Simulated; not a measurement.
Level of theory: DFT PBE, scalar-relativistic, plane waves, PAW. All cells share a 420 eV cutoff and Γ-centred k meshes spaced at most about 0.3 Å⁻¹ (about 0.25 or finer for metals, 2π included). No spin polarisation.

These are static total energies at zero pressure.

Two forms of PC5 were relaxed alike.

1. Space group P3m1 (No. 156), trigonal, a = 2.588 Å, c = 14.353 Å. P is surrounded by 3 C at 1.68 Å; around C on its first site lie 3 P at 1.68 Å; C on its second site is surrounded by 3 C at 1.49 Å; around C on its third site lie 3 C at 1.49 Å; C on its fourth site has 3 C at 1.49 Å; 1 more site not described.

2. Space group R-3m (No. 166), trigonal, a = 2.646 Å, c = 54.003 Å. Around P lie 3 C at 1.78 Å; C on its first site has 4 C at 1.53–1.61 Å; C on its second site is surrounded by 1 C at 1.53 Å and 3 P at 1.78 Å; C on its third site is surrounded by 4 C at 1.54–1.61 Å; around C on its fourth site lie 4 C at 1.54–1.61 Å; 1 more site not described.

Question: Which is lower in energy, and by how much?

Answer: Cell 2 is lower, by 271 meV/atom. Cell 1 has space group P3m1 (No. 156), 13.9 Å³/atom and no gap on its mesh; cell 2 has space group R-3m (No. 166), 9.1 Å³/atom and a gap of 1.61 eV. Cell 1 and cell 2 both hold C–C nets. Even the lower one lies +0.38 eV/atom against the reference forms of the elements (uncorrected), so neither is stable at this level. Both come from invented guesses. The lowest form computed isn't among them: it has space group P-31m (No. 162), 11.7 Å³/atom and lies 35 meV/atom below the best shown.

No dispersion correction is applied, so the spacing and binding between layers, chains or molecules are poorly described (P3m1, R-3m), and this can change margins and order among such cells. Kohn–Sham gaps at this level usually fall short of measured ones. In P3m1 an odd number of electrons in the primitive cell allows no gap without spin; a larger cell or a magnetic state could open one. Cells relaxed within their symmetry can be saddle points. Some candidate types were left out of the draw beforehand, so a known form may be missing.
